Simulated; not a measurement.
Molecular dynamics on a 2×2×1 supercell (16 atoms) of AlP (NiAs type), relaxed with r2SCAN. Forces come from PBEsol: Langevin thermostat and barostat (NPT), 1300 K, steps of 1 fs. Classical nuclei, no spin polarisation; a few dozen steps show the first response, not equilibrium. The structure comes from a prototype and may be hypothetical.

```yaml
crystal:
  lattice:
    - [7.1971671645, 0.0, 0.0]
    - [-3.5985835822, 6.2329295997, 0.0]
    - [0.0, 0.0, 5.7012315952]
  atoms:
    - { symbol: Al, position: [0.0, 0.0, 0.0] }
    - { symbol: Al, position: [0.0, 0.0, 0.5] }
    - { symbol: P, position: [0.1666666667, 0.3333333333, 0.25] }
    - { symbol: P, position: [0.3333333333, 0.1666666667, 0.75] }
    - { symbol: Al, position: [0.0, 0.5, 0.0] }
    - { symbol: Al, position: [0.0, 0.5, 0.5] }
    - { symbol: P, position: [0.1666666667, 0.8333333333, 0.25] }
    - { symbol: P, position: [0.3333333333, 0.6666666667, 0.75] }
    - { symbol: Al, position: [0.5, 0.0, 0.0] }
    - { symbol: Al, position: [0.5, 0.0, 0.5] }
    - { symbol: P, position: [0.6666666667, 0.3333333333, 0.25] }
    - { symbol: P, position: [0.8333333333, 0.1666666667, 0.75] }
    - { symbol: Al, position: [0.5, 0.5, 0.0] }
    - { symbol: Al, position: [0.5, 0.5, 0.5] }
    - { symbol: P, position: [0.6666666667, 0.8333333333, 0.25] }
    - { symbol: P, position: [0.8333333333, 0.6666666667, 0.75] }
kpoints:
  mp_grid: { grid: [3, 3, 2] }
hamiltonian:
  xc: pbesol
scf:
  occupations: { method: fermi_dirac, width: 0.112 }
md:
  ensemble: npt_langevin
  temperature: 1300
  timestep: 1.0
  n_steps: 30
  initial_velocities: maxwell_boltzmann
  seed: 5718
```

Run as `dft run input.yaml --threads 4 --pin off --max-ram 3686MiB --backend cpu --events-out ev --progress --plain --runs-dir out`.

Task: What wall time did it need on 4 threads of Arm Neoverse V2, on a shared host, load about 0.9 per core, and how much host memory at the peak?

Result: About 64 s, with a peak of 0.66 GiB.

Task: How do temperature and energy develop?

Result: The temperature starts at 1219 K, is lowest at step 23 (596 K, 23 fs) and ends at 820 K. The thermostat hasn't had time to restore it. The atoms start on their lattice sites with kinetic energy alone, so much of it first passes into potential energy.
```
step  t (fs)  T (K)  free energy F from step 0 (meV/atom)  kinetic energy (meV/atom)  pressure (GPa)  volume (Å³/atom)  largest force (eV/Å)
   0       0   1219                                   0.0                      157.5            0.79             15.98                  0.00
   1       1   1233                                   0.3                      159.4            0.82             15.98                  0.16
   2       2   1261                                   1.4                      163.0            0.89             15.98                  0.33
   3       3   1201                                   3.1                      155.3            0.89             15.98                  0.48
   4       4   1166                                   5.5                      150.7            0.93             15.98                  0.63
   5       5   1124                                   8.4                      145.3            0.97             15.98                  0.79
   6       6   1064                                  11.8                      137.5            1.02             15.98                  0.94
   7       7    967                                  15.5                      124.9            1.07             15.98                  1.08
   8       8    905                                  19.5                      116.9            1.14             15.98                  1.22
   9       9    876                                  23.8                      113.3            1.22             15.98                  1.36
  10      10    808                                  28.4                      104.4            1.26             15.99                  1.50
  11      11    749                                  33.0                       96.8            1.33             15.99                  1.63
  12      12    685                                  37.6                       88.5            1.40             15.99                  1.74
  13      13    654                                  42.1                       84.5            1.49             15.99                  1.85
  14      14    681                                  46.5                       88.0            1.61             15.99                  1.96
  15      15    651                                  50.9                       84.1            1.68             16.00                  2.06
  16      16    674                                  55.0                       87.1            1.79             16.00                  2.15
  17      17    671                                  59.0                       86.8            1.89             16.00                  2.21
  18      18    643                                  62.9                       83.1            1.94             16.01                  2.27
  19      19    675                                  66.8                       87.3            2.03             16.02                  2.32
  20      20    667                                  70.6                       86.2            2.07             16.02                  2.37
  21      21    601                                  74.1                       77.7            2.01             16.04                  2.41
  22      22    603                                  77.3                       78.0            1.99             16.05                  2.44
  23      23    596                                  80.1                       77.0            1.93             16.07                  2.47
  24      24    610                                  82.1                       78.9            1.84             16.09                  2.47
  25      25    600                                  83.2                       77.5            1.68             16.12                  2.43
  26      26    653                                  83.5                       84.4            1.55             16.15                  2.36
  27      27    637                                  83.0                       82.4            1.31             16.18                  2.26
  28      28    726                                  81.9                       93.8            1.13             16.21                  2.17
  29      29    815                                  80.5                      105.4            0.96             16.24                  2.06
  30      30    820                                  79.2                      105.9            0.70             16.28                  1.95
```

Positions (Å) and forces (eV/Å) at step 30:
```
cell (Å): 7.241 0.000 0.000; -3.620 6.271 0.000; 0.000 0.000 5.736
Al   0.059  -0.018   0.089     0.024   0.630   0.706
Al   0.015   0.006   3.045    -0.901  -0.348  -0.937
P    0.256   2.030   1.491    -0.786  -0.276  -0.463
P    1.763   1.058   4.114     1.052   0.586   1.003
Al  -1.613   3.057  -0.065    -0.200   1.409   0.097
Al  -1.668   2.939   2.671     0.112   0.532   0.835
P   -1.759   5.176   1.586    -0.326  -0.306  -0.766
P    0.051   4.142   4.170     0.046   0.020   0.512
Al   3.432   0.064  -0.120     0.269  -0.831  -0.100
Al   3.654   0.004   2.798    -0.014   0.038   0.440
P    3.719   2.007   1.354     0.018   0.495   0.062
P    5.398   1.172   4.401     0.016  -1.012  -0.903
Al   1.810   2.976  -0.080     0.039   0.804  -1.130
Al   2.050   3.259   2.589    -0.136   0.303   1.363
P    1.785   5.373   1.429     0.380  -0.235  -0.117
P    3.539   4.357   4.498     0.408  -1.808  -0.601
```
